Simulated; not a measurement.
FeBiO₃ at a changed volume — contact hyperfine fields

Cell: a measured structure from the Crystallography Open Database (COD), relaxed with PBE at fixed cell and then changed (volume scaled by 0.94, ions relaxed).

Space group R3c:H (No. 161); a = 5.4631, c = 13.5696 Å, γ = 120.00°.

| site | Wyckoff | site symmetry | x | y | z |
| --- | --- | --- | --- | --- | --- |
| Fe | 6a | 3. | 0.6667 | 0.3333 | 0.3056 |
| Bi | 6a | 3. | 0.0000 | 0.0000 | 0.2026 |
| O | 18b | 1 | 0.0172 | 0.4352 | 0.2404 |

One atom of each set is listed; the run and its k-mesh use a cell of 10 atoms with edges of 5.46, 5.46, 5.51 Å.

All values are calculated (DFT, PBE, plane waves and PAW, scalar-relativistic, collinear spin, 420 eV cutoff, Γ-centred 7×8×7 k-points, Fermi–Dirac smearing 0.02 eV), not measured. Start moments as typed (μB): 5 on each Fe, none on the rest. The program fits them to the shells of the files, so those used differ somewhat.

B_c = (2μ₀/3)μB(ρ↑ − ρ↓), with the spin density averaged over the Thomson radius around the nucleus, 7.77 T per e/Å³, positive along the up direction of the run. The valence column is what the valence and semicore waves of the PAW files give as listed; the rest comes from solving these waves and the inner shells again in each spin's potential.

**Question.** What moments and contact fields does each site carry?

**Answer.** The cell's net moment is 0.00 μB. One atom of each set is listed; on Fe, Bi and O some atoms of the set carry the same values with the opposite sign.

```tsv
site	m (μB)	B_c (T)	valence column (T)	rest (T)
Fe	3.37	-34.1	35.5	-69.6
Bi	0.00	10.2	10.1	0.0
O	0.06	0.5	1.3	-0.8
```

On Fe the field amounts to -10.1 T per μB of the site's moment: core polarisation sets it against the moment.

The moments were started parallel, and the run ended with some of them reversed. At this changed cell the PBE pressure is 12 GPa. The magnetic order is the one that the run reached from its start moments, not necessarily the measured one. Spin–orbit coupling is left out, which matters on Bi. Semilocal functionals underestimate core polarisation, so for a given moment the contact field on a magnetic ion comes out too small, by up to a factor of two. Orbital and dipolar fields are left out; they are small for half-filled shells and for d³ or d⁸ ions in regular octahedra, but can rival the contact field on other open-shell ions. Fields under about 2 T can be off by more than a tenth.

Timing: the run behind this (10 atoms in its input) took 5.8 min of wall time on 4 threads of Intel Xeon Platinum 8488C (Sapphire Rapids), with a peak memory of 3.1 GiB. The command was `dft run input.yaml --threads 4 --pin off --max-ram 8192MiB --backend cpu --events-out ev --progress --plain --runs-dir out`. The host was shared with other jobs. The program was a development build.
